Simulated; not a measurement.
**LiTaF6: stable or not**

The structure comes from a generated guess, relaxed at this level; another structure or a mixture of phases may lie lower.

Level of theory: DFT PBE, scalar-relativistic, plane waves, PAW. Cutoff 420 eV, Γ-centred 6×6×6 mesh (8-atom cell), Gaussian smearing of 0.02 eV, no spin polarisation.

```cif
data_structure
_symmetry_space_group_name_H-M 'P 1'
_symmetry_Int_Tables_number 1
_cell_length_a 5.1308
_cell_length_b 5.1308
_cell_length_c 4.7955
_cell_angle_alpha 90.000
_cell_angle_beta 90.000
_cell_angle_gamma 120.000
_cell_volume 109.33
loop_
_atom_site_label
_atom_site_type_symbol
_atom_site_fract_x
_atom_site_fract_y
_atom_site_fract_z
_atom_site_occupancy
Li1 Li 0.00000 0.00000 0.00000 1
Ta1 Ta 0.66667 0.33333 0.50000 1
F1 F 0.95337 0.65089 0.73602 1
F2 F 0.69752 0.04662 0.73602 1
F3 F 0.34911 0.30248 0.73602 1
F4 F 0.69752 0.65089 0.26398 1
F5 F 0.95337 0.30248 0.26398 1
F6 F 0.34911 0.04662 0.26398 1
```

The zero of energy is the elements' standard structures at the same level (F₂ as a molecule); no fitted shifts are applied.

Q: These tests were run: energy against the elements; random kick, then relaxation without symmetry; phonons on a 2×2×2 q mesh; elastic tensor. What do they show?

A:

```
                                         test                                                                                    result
                  energy against the elements                                                                            −3.235 eV/atom
random kick, then relaxation without symmetry                                                                                   returns
                    phonons on a 2×2×2 q mesh  no imaginary mode on the mesh, but the interpolation dips to 13i cm⁻¹ between its points
                               elastic tensor                                                                   least eigenvalue 10 GPa
```

It fails none of these tests outright. Other phases of the system weren't compared here, so this isn't yet thermodynamic stability. Undecided within the accuracy: phonons on a 2×2×2 q mesh.

Spin–orbit coupling, which can matter for Ta, is left out. The kick test ran on a coarse mesh. The run for the phonons used a 6×6×6 k mesh. The run for the elastic tensor used a 6×6×6 k mesh.

Wall time of the runs, where recorded: PBE single point (8 atoms), 2.8 s; PBE cell relaxation (8 atoms), 7.5 s; PBE elastic-constant run (8 atoms), 8.2 min; PBE phonon run, 9.6 min. They ran on 4 threads of Arm Neoverse V1. Launch command: `dft run input.yaml --threads 4 --pin off --max-ram 8192MiB --backend cpu --events-out ev --progress --plain --runs-dir out`. This isn't a like-for-like benchmark. The hosts were shared, and the program was a development build.
